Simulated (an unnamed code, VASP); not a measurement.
**One calculation of B, two programs**

File INCAR:

```
SYSTEM = B
PREC = Accurate
ENCUT = 600
EDIFF = 1E-6
ISMEAR = 0
SIGMA = 0.1
LREAL = .FALSE.
LASPH = .TRUE.
NELM = 100
ALGO = Normal
ISIF = 3
LWAVE = .FALSE.
LCHARG = .FALSE.
GGA = PS
IBRION = 2
NSW = 90
EDIFFG = -0.04
```

The input KPOINTS:

```
Automatic mesh
0
G
  10 10 10
  0 0 0
```

The input POSCAR:

```
B
1.0
    0.0000000000      1.5425117484      1.5425117484
    1.5425117484      0.0000000000      1.5425117484
    1.5425117484      1.5425117484      0.0000000000
B
1
Direct
    0.0000000000      0.0000000000      0.0000000000
```

Input for the unnamed code:

```yaml
crystal:
  lattice:
    - [0.0, 1.5425117484, 1.5425117484]
    - [1.5425117484, 0.0, 1.5425117484]
    - [1.5425117484, 1.5425117484, 0.0]
  atoms:
    - { symbol: B, position: [0.0, 0.0, 0.0] }
basis:
  ecutwfc: 420
kpoints:
  mp_grid: { grid: [10, 10, 10] }
hamiltonian:
  xc: pbesol
scf:
  occupations: { method: gaussian, width: 0.1 }
  lower_state_search: "off"
output:
  forces: true
  stress: true
  eigenvalues: true
relax:
  adjacent_minimum: "off"
  f_tol: 0.04
  max_steps: 70
  cell: { stress_tol: 0.4 }
```

Alike in both runs: task relaxation of cell and atoms; functional PBEsol; k mesh 10 × 10 × 10; occupations gaussian, width 0.1 eV; no spin polarisation.

```csv
,VASP,unnamed code
version,VASP 6.6.1,unnamed code
potentials or method,"VASP PAW PBE potentials, release 64 (B)","scalar-relativistic, plane waves, PAW"
plane-wave cutoff (eV),600,420
valence electrons in the cell,3,3
```

The unnamed code gave:

- gap on the k mesh at the Fermi level, each at its own relaxed structure (eV): none
- relaxed volume (Å³/atom): 5.82
- relaxed cell length with the largest relative difference (Å): 2.019
- energy change over the relaxation (meV/atom): -244

Estimate VASP's values.

gap on the k mesh at the Fermi level, each at its own relaxed structure (eV): none; relaxed volume (Å³/atom): 5.82; relaxed cell length with the largest relative difference (Å): 2.019; energy change over the relaxation (meV/atom): -242.

A gap of «none» marks a metal or a gap that the smearing closes.

Caveats: the volume moved by over 15 %; the PAW data sets were made with another functional, which shifts forces and pressure a little (VASP).
